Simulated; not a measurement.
Put GdTa2O in P6/mmm (No. 191): Gd on 1a; Ta on 2c; O on 1b.

Theory: DFT PBE, scalar-relativistic, plane waves, PAW. Cutoff 420 eV, Γ-centred mesh, Gaussian smearing, collinear spin.

The zero of energy is the elements' standard structures at the same level (O₂ as a molecule); no fitted shifts are applied.

Problem. Which cell and coordinates does it relax to?

Solution.

Space group P6/mmm (No. 191). a = 5.179 Å, b = 5.179 Å, c = 4.181 Å, α = 90.00°, β = 90.00°, γ = 120.00°
```tsv
atom	site	symmetry	x	y	z
Gd	1a	6/mmm	0.0000	0.0000	0.0000
Ta	2c	-6m2	0.3333	0.6667	0.0000
O	1b	6/mmm	0.0000	0.0000	0.5000
```

Around Gd lie 2 O at 2.09 Å, 6 Ta at 2.99 Å and 2 Gd at 4.18 Å; around Ta lie 3 Gd at 2.99 Å and 3 Ta at 2.99 Å; around O lie 2 Gd at 2.09 Å. Another local minimum with the same sites may exist.

Problem. Where does its energy lie, and is it a metal?

Solution. The formation energy is +1.06 eV/atom and the gap on the 12×12×12 mesh of the 4-atom cell is 0 eV (a metal). The net moment per atom is 1.22 μB. The moment by site is Gd 6.6; Ta -0.6 (×2); O -0.3 μB. It can't be a ground state, since the elements alone are lower.

The last run used collinear spin and Gaussian smearing of 0.10 eV. Spin–orbit coupling, which can matter for Ta, is left out. The 4f shell of Gd is treated without a Hubbard U, which places its levels poorly. The magnetic state reached may not be the lowest. Symmetry constrained the relaxation, so the result can be a saddle point. Another cell of GdTa2O relaxed alike, in P4/mmm, lies 1.17 eV/atom lower, so this cell isn't the stable form at this level. Site moments count only spheres around the atoms; the net moment includes the space between them.

Wall times with 4 atoms in the input, where recorded: PBE single point, 5.3 s; PBE cell relaxation (3 runs), 40 to 92 s each. They ran on one thread of AMD EPYC 9R45 (Zen 5). Launch command: `dft run input.yaml --threads 1 --pin off --max-ram 2560MiB --backend cpu --events-out ev --progress --plain --runs-dir out`. The times give a sense of scale, and aren't a controlled comparison. The hosts were shared with other jobs. The program was a development build.
